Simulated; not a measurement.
# Energy ranking of HfGa2SeS2 structures

The calculation used an electronic-structure code, DFT PBE, scalar-relativistic, plane waves, PAW. Settings: cutoff 420 eV, Γ-centred meshes spaced at most about 0.3 Å⁻¹, and about 0.25 Å⁻¹ or finer for metals (2π included), Gaussian smearing. No spin polarisation.

Formation energies are uncorrected and refer to the elements' standard structures at the same level.

Temperature and zero-point effects are left out. Larger cells and other orderings weren't all tried, so the list isn't exhaustive. No dispersion correction is applied, so the spacing and binding between layers, chains or molecules are poorly described (P-6m2), and this can change margins and order among such cells. These runs have no spin–orbit coupling, which can matter for Hf. The reference forms of S and Se are held partly by dispersion forces, which this level lacks.

Invented guesses were relaxed alike, and ends that match in structure were merged. ΔE counts from the first row. Coordination counts S or Se atoms around Ga and Hf (for each partner element, those within 1.25 times its shortest distance or 1.15 times the sum of covalent radii, where it is the nearest in units of that sum or under 1.3; a plus sign parts groups by distance over the sum of covalent radii; the shortest distance is added where it exceeds 1.18 times the sum of covalent radii; a slash parts the counts of unlike sites). The ends were matched against large subsets of the Crystallography Open Database and the Materials Project, so a missing match doesn't prove that a structure is unreported.

| # | reached from | type and space group | atoms | Å³/atom | coordination | ΔE (meV/atom) | gap on mesh (eV) | in databases |
| --- | --- | --- | --- | --- | --- | --- | --- | --- |
| 1 | random cell | P-6m2 (No. 187) | 6 | 28.0 | Hf 2+3, Ga 3/6 from 3.3 Å | 0 | 0.00 | no match |
| 2 | SmCr2Si2C type (P4/mmm) | P4/mmm (No. 123) | 6 | 24.9 | Hf 2, Ga 2 | 596 | 0.00 | no match |
| 3 | PrSi2Mo2C type (P4/mmm) | P4/mmm (No. 123) | 6 | 23.0 | Hf 2, Ga 4 from 2.9 Å | 654 | 0.00 | no match |
| 4 | random cell | P4/mmm (No. 123) | 6 | 23.1 | Hf 8 from 3.8 Å, Ga 2/4 | 748 | 0.00 | no match |

The lowest: Space group P-6m2 (No. 187), hexagonal, a = 4.939 Å, c = 7.952 Å. Hf is surrounded by 2 S at 2.38 Å, 3 Ga at 2.85 Å and 3 Se at 2.85 Å; around Ga on its first site lie 6 S at 3.27 Å and 2 Se at 3.98 Å (long against covalent radii, as for large ions); Ga on its second site is surrounded by 3 Se at 2.85 Å, 3 Hf at 2.85 Å and 6 S at 3.71 Å; around Se lie 3 Ga at 2.85 Å, 3 Hf at 2.85 Å, 6 S at 3.71 Å and 2 Ga at 3.98 Å; around S lie 1 Hf at 2.38 Å, 1 S at 3.19 Å, 3 Ga at 3.27 Å, 3 Ga at 3.71 Å and 3 Se at 3.71 Å. Its energy over the elements is −0.22 eV/atom. A negative formation energy is needed for stability but isn't enough: competing phases decide. An observed structure of this formula, if there is one, may be missing.

```yaml
crystal:
  lattice:
    - [4.93866, 0.00000, 0.00000]
    - [-2.46933, 4.27701, 0.00000]
    - [0.00000, 0.00000, 7.95191]
  atoms:
    - { symbol: Hf, position: [0.00000, 0.00000, 0.00000] }
    - { symbol: Ga, position: [0.33333, 0.66667, 0.50000] }
    - { symbol: Ga, position: [0.66667, 0.33333, 0.00000] }
    - { symbol: Se, position: [0.33333, 0.66667, 0.00000] }
    - { symbol: S, position: [0.00000, 0.00000, 0.70074] }
    - { symbol: S, position: [0.00000, 0.00000, 0.29926] }
```

The second: Space group P4/mmm (No. 123), tetragonal, a = 5.469 Å, c = 4.991 Å. Hf is surrounded by 2 Se at 2.50 Å; Ga is surrounded by 2 Se at 2.73 Å and 4 S at 3.10 Å; Se is surrounded by 2 Hf at 2.50 Å and 4 Ga at 2.73 Å; S is surrounded by 1 S at 2.07 Å, 1 S at 2.92 Å and 4 Ga at 3.10 Å. Counting S or Se atoms around Ga and Hf, the first has Hf 2+3, Ga 3/6 from 3.3 Å and the second has Hf 2, Ga 2. The second holds S–S pairs (shortest 2.07 Å); in the first the shortest S–S distance is 3.19 Å. Cells relaxed within their symmetry can be saddle points.

```
CELL_PARAMETERS angstrom
5.46877 0.00000 0.00000
0.00000 5.46877 0.00000
0.00000 0.00000 4.99100
ATOMIC_POSITIONS crystal
Hf 0.00000 0.00000 0.50000
Ga 0.00000 0.50000 0.00000
Ga 0.50000 0.00000 0.00000
Se 0.00000 0.00000 0.00000
S 0.50000 0.50000 0.29217
S 0.50000 0.50000 0.70783
```

Some structure types and database cells were kept out of the candidates from the start, so a known form may be missing.
